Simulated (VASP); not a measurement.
Wanted: the native input for a VASP 6.6.1 run.

```yaml
Task: single point
Functional: PBE
Dispersion: D3(BJ)
Potentials_or_basis: VASP PAW PBE potentials, release 64 (Ge_d, H, O)
Cutoff: 400 eV
k_mesh: 1 × 1 × 1
Occupations: gaussian, width 0.05 eV
Spin: no spin polarisation
Further_INCAR_settings: LREAL = Auto; ALGO = Normal; EDIFF = 1e-06; ISYM = 0
```

The structure of Ge48H18O lies in POSCAR:

```
Ge48H18O
1.0
    8.0016203359      8.0016203359      0.0000000000
   -8.0016203359      8.0016203359      0.0000000000
    0.0000000000      0.0000000000     23.7419000000
Ge H O
48 18 1
Direct
    0.7005149941      0.2994850059      0.4246458792
    0.7994850059      0.7005149941      0.4246458792
    0.0494850059      0.9505149941      0.4385453565
    0.2994850059      0.2005149941      0.4246458792
    0.9505149941      0.5494850059      0.4524448338
    0.2005149941      0.7994850059      0.4385453565
    0.4505149941      0.0494850059      0.4524448338
    0.5494850059      0.4505149941      0.4524448338
    0.8750000000      0.3750000000      0.3831791053
    0.8750000000      0.8750000000      0.3831791053
    0.1250000000      0.1250000000      0.3831791053
    0.3750000000      0.3750000000      0.3831791053
    0.1250000000      0.6250000000      0.3831791053
    0.3750000000      0.8750000000      0.3831791053
    0.6250000000      0.1250000000      0.3831791053
    0.6250000000      0.6250000000      0.3831791053
    0.0000000000      0.2500000000      0.3236008913
    0.0000000000      0.7500000000      0.3236008913
    0.2500000000      0.0000000000      0.3236008913
    0.5000000000      0.2500000000      0.3236008913
    0.2500000000      0.5000000000      0.3236008913
    0.5000000000      0.7500000000      0.3236008913
    0.7500000000      0.0000000000      0.3236008913
    0.7500000000      0.5000000000      0.3236008913
    0.8750000000      0.1250000000      0.2640226772
    0.8750000000      0.6250000000      0.2640226772
    0.1250000000      0.8750000000      0.2640226772
    0.3750000000      0.1250000000      0.2640226772
    0.1250000000      0.3750000000      0.2640226772
    0.3750000000      0.6250000000      0.2640226772
    0.6250000000      0.8750000000      0.2640226772
    0.6250000000      0.3750000000      0.2640226772
    0.7500000000      0.2500000000      0.2044444632
    0.7500000000      0.7500000000      0.2044444632
    0.0000000000      0.0000000000      0.2044444632
    0.2500000000      0.2500000000      0.2044444632
    0.0000000000      0.5000000000      0.2044444632
    0.2500000000      0.7500000000      0.2044444632
    0.5000000000      0.0000000000      0.2044444632
    0.5000000000      0.5000000000      0.2044444632
    0.8750000000      0.3750000000      0.1448662491
    0.8750000000      0.8750000000      0.1448662491
    0.1250000000      0.1250000000      0.1448662491
    0.3750000000      0.3750000000      0.1448662491
    0.1250000000      0.6250000000      0.1448662491
    0.3750000000      0.8750000000      0.1448662491
    0.6250000000      0.1250000000      0.1448662491
    0.6250000000      0.6250000000      0.1448662491
    0.9510221023      0.2989778977      0.1052990704
    0.7989778977      0.4510221023      0.1052990704
    0.9510221023      0.7989778977      0.1052990704
    0.7989778977      0.9510221023      0.1052990704
    0.2010221023      0.0489778977      0.1052990704
    0.0489778977      0.2010221023      0.1052990704
    0.4510221023      0.2989778977      0.1052990704
    0.2989778977      0.4510221023      0.1052990704
    0.2010221023      0.5489778977      0.1052990704
    0.0489778977      0.7010221023      0.1052990704
    0.4510221023      0.7989778977      0.1052990704
    0.2989778977      0.9510221023      0.1052990704
    0.7010221023      0.0489778977      0.1052990704
    0.5489778977      0.2010221023      0.1052990704
    0.7010221023      0.5489778977      0.1052990704
    0.5489778977      0.7010221023      0.1052990704
    0.2042945417      0.8154596996      0.5364395856
    0.0165607112      0.9834392888      0.4981484437
    0.2410707479      0.7589292521      0.5119637288
```

The cell was built by a generator and needn't be a form met in nature.

These files were run (other wordings do the same):

INCAR

```
SYSTEM = Ge48H18O
  PREC = Accurate
  ENCUT = 400
  EDIFF = 1E-6
  ISMEAR = 0
  SIGMA = 0.05
  LREAL = Auto
  LASPH = .TRUE.
  NELM = 60
  ALGO = Normal
  ISIF = 2
  LWAVE = .FALSE.
  LCHARG = .FALSE.
  GGA = PE
  IVDW = 12
  ISYM = 0
```

KPOINTS

```
regular mesh
0
G
  1 1 1
  0 0 0
```

Potentials or basis: VASP PAW PBE potentials, release 64 (Ge_d, H, O).

Launch:

```bash
$ cat potpaw_PBE.64/Ge_d/POTCAR potpaw_PBE.64/H/POTCAR potpaw_PBE.64/O/POTCAR > POTCAR
$ mpirun -np 8 vasp_gam > vasp.out
```

It gave:

```
Largest force              : 1.503 eV/Å
Band gap on the k mesh     : 0.04 eV, direct
Dispersion energy per atom : -0.175 eV
```

It took 12 min on 8 MPI ranks on Intel(R) Xeon(R) Platinum 8488C (Sapphire Rapids) (shared host), peak memory 0.53 GiB a rank.
